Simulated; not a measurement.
## Structure relaxation of VPS3

Computed with DFT PBE, scalar-relativistic, plane waves, PAW. Cutoff 420 eV, Γ-centred k mesh, Gaussian smearing, collinear spin, first started from parallel moments.

This is the end of a relaxation of cell and atoms.

```
V P S
1.0
     4.56581    0.00000    0.00000
     0.00000    4.56581    0.00000
     0.00000    0.00000    4.56581
V P S
1 1 3
Direct
  0.50000 0.50000 0.50000
  0.00000 0.00000 0.00000
  0.00000 0.50000 0.50000
  0.50000 0.00000 0.50000
  0.50000 0.50000 0.00000
```

The zero of energy is the elements' standard structures at the same level; no fitted shifts are applied.

(1) What space group does it have?

(2) What is its formation energy per atom?

(3) Is it a metal?

(4) What net moment does it keep?

## Answers

(1) Pm-3m (No. 221). Conventional cell: a = 4.566 Å. Around V lie 6 S at 2.28 Å; around P lie 12 S at 3.23 Å; around S lie 2 V at 2.28 Å.

(2) 0.34 eV/atom.

(3) Yes, bands cross the Fermi level on the 8×8×8 mesh.

(4) 0.36 μB per atom, with site moments up to 1.06 μB.

The final run used a 8×8×8 mesh on its 5-atom cell and 0.10 eV smearing. The k mesh leaves about 4 meV/atom of noise in metals. The cell came from a trial start, so VPS3 may not exist in this structure.

Cost: 2 runs of about 1.3 core-minutes in all, on Arm Neoverse V1 (shared hosts).